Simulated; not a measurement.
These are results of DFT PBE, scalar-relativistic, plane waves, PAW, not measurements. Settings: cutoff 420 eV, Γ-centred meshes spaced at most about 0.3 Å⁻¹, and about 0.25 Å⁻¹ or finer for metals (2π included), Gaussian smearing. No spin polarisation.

These are static total energies at zero pressure.

Two forms of Ga2AsP were relaxed alike.

A.

```
Ga P As
1.0
     1.84287    1.06398    6.24558
    -1.84287    1.06398    6.24558
     0.00000   -2.12796    6.24558
Ga P As
2 1 1
Direct
  0.25663 0.25663 0.25663
  0.74337 0.74337 0.74337
  0.00000 0.00000 0.00000
  0.50000 0.50000 0.50000
```

B.

```
Ga P As
1.0
     3.97599    0.00000    0.00000
     0.00000    3.97599    0.00000
     0.00000    0.00000    5.62547
Ga P As
2 1 1
Cartesian
  1.9880 0.0000 4.1682
  0.0000 1.9880 1.4573
  0.0000 0.0000 2.8127
  1.9880 1.9880 0.0000
```

Question: Which is lower in energy, and by how much?

Answer: B is lower, by 0.35 eV/atom. A has P and As ordered on rock salt sites, space group R-3m (No. 166), 18.4 Å³/atom and no gap on its mesh; B has P and As ordered on zinc blende sites, space group P-4m2 (No. 115), 22.2 Å³/atom and a gap of 0.81 eV. Counting As or P atoms around Ga (for each partner element, those within 1.25 times its shortest distance or 1.15 times the sum of covalent radii, where it is the nearest in units of that sum or under 1.3), A has Ga 6 and B has Ga 4. The lower one is the more open, so pressure narrows the difference. In A, Ga is surrounded by 3 P at 2.57 Å and 3 As at 2.71 Å; P has 6 Ga at 2.57 Å; around As lie 6 Ga at 2.71 Å. In B, around Ga lie 2 P at 2.41 Å and 2 As at 2.46 Å; around P lie 4 Ga at 2.41 Å; around As lie 4 Ga at 2.46 Å. Both come from invented guesses. Shaken at random and relaxed again, B came back. Checks on B: phonons real on a 2×2×1 q mesh, imaginary between its points (to 18i cm⁻¹, which can come from the interpolation).

Kohn–Sham gaps at this level usually fall short of measured ones. Cells without such a test can be saddle points.
